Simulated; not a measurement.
## Two states of VClO

```
V Cl O
1.0
     3.74086    0.01092   -0.02532
     0.00953    3.26272   -0.01058
    -0.05299   -0.02536    7.83632
V Cl O
2 2 2
Direct
  0.01517 0.50250 0.13459
  0.48326 0.01103 0.90290
  0.01756 0.00726 0.34880
  0.44678 0.47916 0.67653
  0.01650 0.98206 0.95640
  0.52696 0.49391 0.04242
```

The numbers come from plane-wave PAW DFT: PBE, with U_eff = 3.29 eV on V d (all-electron-ortho-atomic projectors), 420 eV, 5×6×3 (shifted by 0.5, 0, 0.5 steps) k points, fermi-dirac occupations (width 0.1 eV). Nothing was relaxed.

State A: V1 up, V2 up (collinear spin). State B: V1 up, V2 down (collinear spin).

**Question.** Compare the two self-consistent states.

**Answer.** State A is lower by 4.1 meV an atom at zero smearing.

| state | free energy (meV/atom) | largest moment in a small sphere (μB) | net moment (μB/cell) | gap on mesh (eV) | pressure (GPa) | largest force (eV/Å) |
| --- | --- | --- | --- | --- | --- | --- |
| A | 0.0 | 1.56 | 4.00 | 0.50 | 9.7 | 3.70 |
| B | 4.0 | 1.50 | 0.02 | 0.45 | 9.7 | 3.71 |

Origin: a strained cell with displaced atoms, so it need not be a known compound. Caveats: an odd or shifted mesh can miss the band edges, so this level's true gap may be smaller; atoms or cell far from equilibrium.

Of two timed runs behind this (inputs of 6 atoms), the shorter took 60 s of wall time and the longer 85 s, on one thread (processor not recorded). The program was a development build.
